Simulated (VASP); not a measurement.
Crystal: Ti2TeS.

```
Ti Te S
1.0
     2.59441   -3.53468    0.00000
     2.59441    3.53468    0.00000
    -1.24403    0.00000    4.76594
Ti Te S
2 1 1
Direct
  0.50000 0.50000 0.00000
  0.00000 0.00000 0.00000
  0.00000 0.00000 0.50000
  0.50000 0.50000 0.50000
```

The cell was built by a generator and needn't be a form met in nature.

```yaml
Program: VASP 6.6.1
Task: relaxation of cell and atoms
Functional: PBE
Potentials_or_basis: VASP PAW PBE potentials, release 64 (Ti_sv, Te, S)
Cutoff: 520 eV
k_mesh: 4 × 4 × 3
Occupations: gaussian, width 0.15 eV
Spin: no spin polarisation
```

At the start: pressure 6.9 GPa; volume 21.85 Å³/atom.

Problem. Where does the relaxation end?

Solution. Over 24 steps the energy falls by 443.4 meV/atom and the volume is 22.82 Å³/atom (+4.4 %); space group Fmmm (No. 69, to 0.05 Å).

The path:
| step | energy change (eV) | largest force (eV/Å) | pressure (GPa) | volume (Å³) |
| --- | --- | --- | --- | --- |
| 1 | 0.0000 | 0.0000 | 6.91 | 87.41 |
| 2 | -0.0925 | 0.0000 | -8.64 | 99.30 |
| 3 | -0.3572 | 0.0000 | -3.09 | 93.38 |
| 4 | -0.5348 | 0.0000 | -1.96 | 89.80 |
| 5 | -0.7055 | 0.0000 | 1.35 | 84.21 |
| 6 | -0.6255 | 0.0000 | 15.01 | 72.40 |
| 7 | -0.7799 | 0.0000 | 8.59 | 78.74 |
| 8 | -0.8623 | 0.0000 | 6.68 | 78.63 |
| 9 | -1.0420 | 0.0000 | 6.22 | 78.30 |
| 10 | -1.2084 | 0.0000 | 7.09 | 77.26 |
| 11 | -1.2062 | 0.0000 | 7.60 | 76.90 |
| 12 | -1.2822 | 0.0000 | 5.54 | 78.71 |
| 13 | -1.3617 | 0.0000 | -0.40 | 84.34 |
| 14 | -1.4415 | 0.0000 | -0.77 | 85.06 |
| 15 | -1.5575 | 0.0000 | -0.78 | 87.18 |
| 16 | -1.6666 | 0.0000 | 0.13 | 91.20 |
| 17 | -1.6813 | 0.0000 | -0.64 | 91.82 |
| 18 | -1.7300 | 0.0000 | -1.09 | 92.79 |
| 19 | -1.7310 | 0.0000 | -1.00 | 92.48 |
| 20 | -1.7414 | 0.0000 | -0.85 | 92.30 |
| 21 | -1.7570 | 0.0000 | -0.24 | 91.70 |
| 22 | -1.7703 | 0.0000 | -0.06 | 91.47 |
| 23 | -1.7719 | 0.0000 | -0.09 | 91.41 |
| 24 | -1.7736 | 0.0000 | -0.01 | 91.30 |

Final structure:
```
CELL_PARAMETERS angstrom
3.57608 -3.41551 -0.58780
3.57608 3.41551 -0.58780
-2.96282 0.00000 4.22437
ATOMIC_POSITIONS crystal
Ti 0.50000 0.50000 0.00000
Ti 0.00000 0.00000 0.00000
Te 0.00000 0.00000 0.50000
S 0.50000 0.50000 0.50000
```

Caveat: the k mesh is coarse (spacing up to 0.44 Å⁻¹), so the values aren't converged.

The PBE cell relaxation behind this (4 atoms in its input) took 3.5 min on one MPI rank of Intel Xeon 6975P-C (Granite Rapids). Command: `mpirun -np 1 vasp_std > vasp.out`. The host was shared, so the time is rough.
